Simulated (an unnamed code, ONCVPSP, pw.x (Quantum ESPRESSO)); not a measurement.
## Si (Z = 14): does the ONCV potential hold in the solid?

ONCVPSP 4.0.1.1 (patched build) input, shortened (lines: element, Z, core and valence counts, functional; n l f; lmax; l rc ep ncon nbas qcut; lloc lpopt rc5 dvloc0; l nproj debl; icmod fcfact rcfact), PBE, scalar-relativistic:

```
  Si 14.00    3    2        4      upf
    1    0    2.00
    2    0    2.00
    2    1    6.00
    3    0    1.00
    3    1    3.00
    2
    0    1.75    0.00    5    9    3.30
    1    1.75    0.00    4    8    3.90
    2    1.35    0.15    4    7    8.10
    4    5    1.35    1.00
    0    2    1.80
    1    1    2.50
    2    2    1.60
    3    5.50    1.35
```

Atomic tests: cutoffs needed: 15 Ha and 59 Ha (the cutoffs (Ha) at which the residual kinetic energy of the hardest occupied pseudo-wave falls to 1 and 0.1 mHa per electron); ghost test: no bound ghost flagged; GHOST(+) flagged for s at 90.3 eV; largest excitation error: +13 meV (all-electron minus pseudo) for 3s2 3p0, out of 4 test configurations.

Crystal test: bcc Si in pw.x 7.5, no spin, 15³ k-points, Fermi–Dirac smearing 0.01 Ry, cutoffs 140/560 Ry. The reference is all-electron LAPW (unnamed code) with the same functional, mesh and smearing; V0 and B0 come from Birch–Murnaghan fits to the pressures at five volumes. Errors are pseudo minus all-electron; Δ is the rms difference of the E(V) curves that follow from these fits, minima aligned, over ±6 % about the mean V0. Mesh and smearing are coarse, so the numbers serve the comparison and aren't converged zero-temperature values; the lattice is a test structure that the element need not adopt.

All-electron: a0 = 3.083 Å (V0 = 14.65 Å³/atom), B0 = 93.0 GPa.

Problem. How far does the potential miss the all-electron equation of state?

Solution. mean pressure error (GPa): -1.01; a0 (Å): 3.072; a0 error (%): -0.36; B0 error (%): +1.3; Δ (meV/atom): 3.2.

```tsv
V (Å³/atom)	P all-electron (GPa)	P pseudo (GPa)
13.863	5.77	4.59
14.228	2.88	1.79
14.593	0.35	-0.66
14.958	-1.86	-2.79
15.323	-3.80	-4.66
```

Problem. At the middle volume, how do free energy and pressure move when the wave cutoff is lowered (ecutrho kept at four times it)?

Solution.

| cutoff (Ry) | shift of F (meV/atom) | shift of P (GPa) |
| --- | --- | --- |
| 63 | +15.5 | -0.27 |
| 84 | +10.5 | +0.05 |
| 112 | +5.4 | -0.17 |

The run at the middle volume (120 k-points, 5 iterations) took about 24 s on one core of a shared host (Neoverse-V2, 32 threads, 247 GiB, load 12).
